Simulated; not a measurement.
SbSCl as a Janus 1T monolayer, relaxed with r2SCAN. In-plane lattice: a = 3.917 Å, b = 3.917 Å, γ = 120.0°; thickness between the outer nuclei 3.15 Å. Sb is surrounded by 3 S at 2.66 Å and 3 Cl at 2.86 Å; S is surrounded by 3 Sb at 2.66 Å; Cl is surrounded by 3 Sb at 2.86 Å.

The axes x, y and z are those of this cell:
```
CELL_PARAMETERS angstrom
3.91653 0.00000 0.00000
-1.95826 3.39181 0.00000
0.00000 0.00000 29.60643
ATOMIC_POSITIONS crystal
Sb 0.00000 0.00000 0.30781
S 0.33333 0.66667 0.35530
Cl 0.66667 0.33333 0.24885
```
The sheet repeats along a and b alone.

Unstrained: With PBE the valence top lies at Γ–K (0.34 of the way from Γ) and the conduction bottom at Γ, 1.417 eV higher; the smallest vertical gap, at Γ, is 1.873 eV. r2SCAN gives an indirect gap of 1.664 eV, from Γ–K (0.34 of the way from Γ) to Γ; the least direct gap is 2.104 eV at Γ. With HSE06 the valence top lies at Γ–K (0.34 of the way from Γ) and the conduction bottom at Γ, 2.060 eV higher; the smallest vertical gap, at Γ, is 2.511 eV. Meshes: PBE 12×12×1, r2SCAN 12×12×1, HSE06 6×6×1. Strains are changes of length per length. After each strain the atoms were relaxed again with r2SCAN within the symmetry that the strain leaves, so tilts or polar shifts that break it weren't tested; points keep the names that they have in the unstrained zone. Values at 0 K without nuclear motion; spin polarisation is off, and the phase may be a hypothetical one.

**Question.** Apply uniaxial -5.0 % along y, other directions held. How far does the gap move, against the unstrained cell?

**Answer.** PBE: the gap goes from 1.417 to 1.470 eV (+0.053 eV); the edges go from Γ–K (0.34) → Γ to Γ–K (0.36) → Γ. r2SCAN: the gap goes from 1.664 to 1.725 eV (+0.061 eV); the edges go from Γ–K (0.34) → Γ to Γ–K (0.36) → Γ. The r2SCAN energy rises by 13.8 meV an atom.

**Question.** Apply in-plane biaxial +4.0 %. How far does the gap move, against the unstrained cell?

**Answer.** PBE: the gap goes from 1.417 to 1.228 eV (-0.189 eV); the edges go from Γ–K (0.34) → Γ to Γ–K (0.39) → Γ. r2SCAN: the gap goes from 1.664 to 1.449 eV (-0.215 eV); the edges go from Γ–K (0.34) → Γ to Γ–K (0.39) → Γ. HSE06: the gap goes from 2.060 to 1.869 eV (-0.191 eV); the edges go from Γ–K (0.34) → Γ to Γ–K (0.39) → Γ. The r2SCAN energy rises by 21.6 meV an atom.

**Question.** Apply in-plane biaxial +1.5 %. How far does the gap move, against the unstrained cell?

**Answer.** PBE: the gap goes from 1.417 to 1.340 eV (-0.077 eV); the edges go from Γ–K (0.34) → Γ to Γ–K (0.36) → Γ. r2SCAN: the gap goes from 1.664 to 1.576 eV (-0.088 eV); the edges go from Γ–K (0.34) → Γ to Γ–K (0.36) → Γ. HSE06: the gap goes from 2.060 to 1.983 eV (-0.077 eV); the edges go from Γ–K (0.34) → Γ to Γ–K (0.36) → Γ. The r2SCAN energy rises by 3.2 meV an atom.

Spin-orbit coupling is left out, which matters wherever the heavy atoms make up the band edges.

Where an edge lies off the special points, it is a point of the mesh or the k point where a search put PBE's edge or least direct gap, reused for the other functionals, whose own edges may lie a little apart.

The meshes of the hybrids are coarse, so their gaps aren't converged to the digits shown.

Wall time of the runs with 3 atoms in the input: PBE single point (4 runs), 9.5 to 25 s each; r2SCAN single point (4 runs), 23 to 49 s each; HSE06 single point (3 runs), 4.3 to 5 min each. They ran on 4 threads of Intel Xeon at 2.5 GHz (Skylake/Cascade Lake). Launch command: `dft run input.yaml --threads 4 --pin off --max-ram 5529MiB --backend cpu --events-out ev --progress --plain --runs-dir out`. The times give a sense of scale, and aren't a controlled comparison. The hosts were shared with other jobs. The program was a development build.
